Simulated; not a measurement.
**How an unstable Si3Sn structure lowers its energy**

Theory: DFT PBE, scalar-relativistic, plane waves, PAW. Settings: cutoff 420 eV, Γ-centred meshes no coarser than 0.19 Å⁻¹ for metals and 0.3 Å⁻¹ for insulators (2π included), Gaussian smearing.

The start was the A15 type (Pm-3n, No. 223), relaxed within its symmetry. A cell of 8 atoms (1 times the primitive one) was then disturbed at random, relaxed without symmetry and relaxed once more on a fine mesh. The k mesh leaves about 4 meV/atom of noise in metals.

Before:

Space group Pm-3n (No. 223). a = 5.320 Å, b = 5.320 Å, c = 5.320 Å, α = 90.00°, β = 90.00°, γ = 90.00°
```tsv
atom	site	symmetry	x	y	z
Si	6c	-4m.2	0.0000	0.5000	0.2500
Sn	2a	m-3.	0.0000	0.0000	0.0000
```

After:

```
Si Sn
1.0
     5.02350    0.00000    0.00000
     0.00000    5.02350    0.00000
     0.00000    0.00000    6.56886
Si Sn
6 2
Direct
  0.00000 0.00000 0.82118
  0.50000 0.00000 0.74456
  0.50000 0.50000 0.17882
  0.50000 0.50000 0.82118
  0.00000 0.00000 0.17882
  0.00000 0.50000 0.25544
  0.00000 0.50000 0.66051
  0.50000 0.00000 0.33949
```

Problem. Is this a distortion of the same structure or a reconstruction, and what lowers the energy?

Solution. A reconstruction, from Pm-3n (No. 223) to P4/nmm (No. 129). Si–Si bonds form, at 2.35 Å where the closest pair was 2.66 Å apart; Si–Sn bonds form, at 2.66 Å where the closest pair was 2.97 Å apart.

Problem. What does it gain?

Solution. 325 meV/atom, with the volume going from 18.82 to 20.72 Å³/atom. Against the elements the energy goes from 0.68 to 0.35 eV/atom, so the compound stays hypothetical.

Cost: 4 runs of about 5.5 core-minutes in all, on Intel Xeon 6975P-C (Granite Rapids) (shared hosts).